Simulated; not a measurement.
Theory: DFT PBE, scalar-relativistic, plane waves, PAW. Settings: cutoff 420 eV, Γ-centred meshes spaced at most about 0.3 Å⁻¹, and about 0.25 Å⁻¹ or finer for metals (2π included), Gaussian smearing. No spin polarisation.

Temperature and zero-point effects are left out.

Compare these two cells of SnPb3S4, each relaxed at this level.

A.

```xyz
8
Lattice="5.9732 0.0000 0.0000 0.0000 5.9732 0.0000 0.0000 0.0000 5.9732" Properties=species:S:1:pos:R:3 pbc="T T T"
Sn    0.0000    0.0000    0.0000
Pb    2.9866    2.9866    0.0000
Pb    0.0000    2.9866    2.9866
Pb    2.9866    0.0000    2.9866
S     0.0000    0.0000    2.9866
S     2.9866    0.0000    0.0000
S     0.0000    2.9866    0.0000
S     2.9866    2.9866    2.9866
```

B.

```xyz
8
Lattice="4.2233 0.0000 0.0000 0.0000 4.2233 0.0000 0.0000 0.0000 11.9452" Properties=species:S:1:pos:R:3 pbc="T T T"
Sn    2.1116    2.1116    5.9726
Pb    0.0000    0.0000    3.0067
Pb    0.0000    0.0000    8.9385
Pb    2.1116    2.1116    0.0000
S     0.0000    0.0000    0.0000
S     2.1116    2.1116    3.0389
S     0.0000    0.0000    5.9726
S     2.1116    2.1116    8.9062
```

Question: Which arrangement of the elements on these sites is preferred, and by what margin?

Answer: They are level within the accuracy (under 1 meV/atom apart). The two share one framework of sites and differ in which element sits where. A has Sn and Pb ordered on rock salt sites, space group Pm-3m (No. 221), 26.6 Å³/atom and no gap on its mesh; B has Sn and Pb ordered on rock salt sites, space group P4/mmm (No. 123), 26.6 Å³/atom and no gap. Counting S atoms around Pb and Sn (those within 1.25 times the shortest such distance or 1.15 times the sum of covalent radii; the shortest distance is added where it is long for a bond), A has Sn 6 from 3.0 Å, Pb 6 from 3.0 Å and B has Sn 6 from 2.9 Å, Pb 6 from 3.0 Å. In A, Sn is surrounded by 6 S at 2.99 Å; around Pb lie 6 S at 2.99 Å; S on a site of symmetry 4/mmm is surrounded by 2 Sn at 2.99 Å and 4 Pb at 2.99 Å; 1 more site not described. In B, Sn is surrounded by 6 S at 2.93–2.99 Å; around Pb on a site of symmetry 4mm lie 6 S at 2.97–3.01 Å; S on a site of symmetry 4/mmm is surrounded by 6 Pb at 2.99–3.01 Å; 3 more sites not described. Both come from invented guesses.

For metals, differences of a few meV/atom aren't resolved. These runs have no spin–orbit coupling, which can matter for Pb. The zero gap of Pm-3m, P4/mmm may come from the functional, which often closes small gaps. Cells relaxed within their symmetry can be saddle points.
